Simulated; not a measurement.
The cell is AgF built on the wurtzite prototype; cell and atoms were relaxed with r2SCAN. It is hexagonal, P6_3mc (No. 186); conventional cell a = 3.086 Å, c = 7.444 Å, 15.35 Å³ an atom. Around Ag lie 4 F at 2.15–2.38 Å; around F lie 4 Ag at 2.15–2.38 Å.

```
Ag F
1.0
     3.08592    0.00000    0.00000
    -1.54296    2.67249    0.00000
     0.00000    0.00000    7.44388
Ag F
2 2
Direct
  0.33333 0.66667 0.04322
  0.66667 0.33333 0.54322
  0.33333 0.66667 0.33178
  0.66667 0.33333 0.83178
```

5 runs of a PAW code on this cell differ in the functional (and in the settings that go with it). Levels are in eV from each run's valence top; v1 is the last filled band, c1 the first empty one.

Run A, mean stress +2.7 GPa (compression positive):

| point | v2 | v1 | c1 | c2 |
| --- | --- | --- | --- | --- |
| Γ | -0.60 | -0.60 | 2.61 | 6.21 |
| M | -0.25 | -0.18 | 7.47 | 7.84 |
| K | -0.10 | -0.10 | 9.86 | 10.26 |
| A | -0.97 | -0.97 | 4.08 | 4.08 |

Run B, mean stress +0.2 GPa (compression positive):

| point | v2 | v1 | c1 | c2 |
| --- | --- | --- | --- | --- |
| Γ | -0.61 | -0.61 | 2.92 | 6.52 |
| M | -0.24 | -0.18 | 7.89 | 8.26 |
| K | -0.10 | -0.10 | 10.30 | 10.67 |
| A | -0.98 | -0.98 | 4.38 | 4.38 |

Run C, mean stress 0.0 GPa (compression positive):

| point | v2 | v1 | c1 | c2 |
| --- | --- | --- | --- | --- |
| Γ | -0.45 | -0.45 | 0.73 | 4.01 |
| M | -0.23 | -0.17 | 5.59 | 5.91 |
| K | -0.08 | -0.08 | 7.93 | 8.25 |
| A | -0.80 | -0.80 | 2.07 | 2.07 |

Run D, mean stress -6.3 GPa (compression positive):

| point | v2 | v1 | c1 | c2 |
| --- | --- | --- | --- | --- |
| Γ | -0.40 | -0.40 | 0.22 | 3.44 |
| M | -0.23 | -0.17 | 4.83 | 5.18 |
| K | -0.09 | -0.09 | 7.16 | 7.51 |
| A | -0.75 | -0.75 | 1.51 | 1.51 |

Run E, mean stress +10.1 GPa (compression positive):

| point | v2 | v1 | c1 | c2 |
| --- | --- | --- | --- | --- |
| Γ | -0.94 | -0.94 | 10.81 | 14.66 |
| M | -0.25 | -0.18 | 15.77 | 16.19 |
| K | -0.10 | -0.10 | 18.26 | 18.71 |
| A | -1.36 | -1.36 | 12.29 | 12.29 |

**Question.** Match the runs to LDA, r2SCAN, PBE0, r2SCAN0, Hartree-Fock.

**Answer.** A is PBE0, B is r2SCAN0, C is r2SCAN, D is LDA, E is Hartree-Fock. In order of the gap: LDA 0.22, r2SCAN 0.73, PBE0 2.61, r2SCAN0 2.92, Hartree-Fock 10.81 eV.

(Calculated; spin-unpolarised; the phase may be known or hypothetical.)

The runs are scalar-relativistic, without spin-orbit coupling.

The stress of a hybrid is loosely converged in these runs.

The meshes of the hybrids are coarse, so their gaps aren't converged to the digits shown.

Cost: 8 timed runs behind this (inputs of 4 atoms) needed 5.7 s to 2.8 min of wall time each (median 53 s), on 2 threads of Arm Neoverse V1. Among them: LDA single point, 5.7 s; PBE band structure, 8.9 s; r2SCAN single point, 12 s; r2SCAN relaxation, 57 s; r2SCAN0 single point, 69 s; PBE relaxation, 2.8 min. Launch command: `dft run input.yaml --threads 2 --pin off --max-ram 2211MiB --backend cpu --events-out ev --progress --plain --runs-dir out`. This isn't a like-for-like benchmark. The hosts were shared with other jobs. The program was a development build.
